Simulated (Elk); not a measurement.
## Pt (bcc type) with the speed of light scaled

```xyz
1
Lattice="-1.5761 1.5761 1.5761 1.5761 -1.5761 1.5761 1.5761 1.5761 -1.5761" Properties=species:S:1:pos:R:3 pbc="T T T"
Pt    0.0000    0.0000    0.0000
```

The cell is a prototype at a set volume, not relaxed; it needn't be the stable phase.

Level of theory: DFT with PBE, scalar-relativistic, in Elk 11.2.3 (with local patches); a Γ-centred 17×17×17 k mesh, Fermi–Dirac smearing of 0.082 eV, R·Kmax = 7.5, lmax = 8, sphere radii Pt 2.45 bohr, no spin polarisation. all-electron APW+lo with Dirac cores.

Spin–orbit coupling is left out of the bands (the Dirac cores keep it), which matters for the heavy atoms. Elk's basis wasn't converged run by run.

The speed of light is multiplied by the factor in the first column at a fixed cell: 100 is the non-relativistic limit, and factors under 1 make relativity stronger than in nature. Core levels are depths below the Fermi level (valence top where gapped); d and s states are counted within 12 eV under the Fermi level.

| c/c0 | N(EF), interpolated DOS (states/eV/atom) | Pt 5s (eV) | Pt 4p splitting (eV) | centre of filled d (eV) | filled s in the sphere (e) | sphere electrons − Z, Pt |
| --- | --- | --- | --- | --- | --- | --- |
| 0.85 | 1.10 | 110.6 | 140.99 | -2.70 | 0.56 | -1.738 |
| 1 | 1.05 | 98.1 | 90.54 | -2.76 | 0.45 | ? |
| 2 | ? | 80.0 | 18.58 | -2.81 | 0.32 | -1.623 |
| 3 | 1.03 | 77.3 | 7.99 | -2.82 | 0.31 | -1.605 |
| 100 | 1.03 | 75.2 | 0.01 | -2.83 | ? | -1.589 |

What belongs in the row "100", column "filled s in the sphere (e)"?

0.29.

Give the missing entry: row "2", column "N(EF), interpolated DOS (states/eV/atom)".

1.04.

Fill in "sphere electrons − Z, Pt" for the row "1".

-1.708.

Timing: 5 timed runs behind this took 28 to 29 s of wall time each (median 28 s), on one thread of Arm Neoverse V2. Launch command: `OMP_NUM_THREADS=1 elk`. The hosts were shared with other jobs.
